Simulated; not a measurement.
Mg3Cd2O5 (R-3m) at 2 levels of theory

One geometry, relaxed with PBE; plane waves with PAW potentials, scalar-relativistic. No spin polarisation. Gaps are the least over mesh and band path; pressure is positive in compression.

Space group R-3m:H (No. 166). a = 3.137 Å, b = 3.137 Å, c = 39.373 Å, α = 90.00°, β = 90.00°, γ = 120.00°
| atom | site | symmetry | x | y | z |
| --- | --- | --- | --- | --- | --- |
| Mg | 6c | 3m | 0.6667 | 0.3333 | 0.7283 |
| Mg | 3a | -3m | 0.0000 | 0.0000 | 0.0000 |
| Cd | 6c | 3m | 0.3333 | 0.6667 | 0.8707 |
| O | 6c | 3m | 0.0000 | 0.0000 | 0.6974 |
| O | 6c | 3m | 0.0000 | 0.0000 | 0.9091 |
| O | 3b | -3m | 0.6667 | 0.3333 | 0.8333 |

```csv
level,cutoff (eV),k mesh,gap (eV),pressure (GPa)
PBE,420,12×12×12,1.21,0.0
```

Q: What comes out on the same cell with r2SCAN?

A:
```tsv
level	cutoff (eV)	k mesh	gap (eV)	pressure (GPa)
r2SCAN	500	12×12×12	1.72	-5.3
```

It was reached by relaxing an invented guess, and it needn't be the stable form of this composition.

Wall times with 10 atoms in the input, where recorded: PBE cell relaxation, 2.9 min; PBE single point, 3 min; r2SCAN single point, 4.8 min. They ran on 4 threads of Intel Xeon at 2.5 GHz (Skylake/Cascade Lake). Each time covers all that its run computed. The hosts were shared with other jobs. The program was a development build.
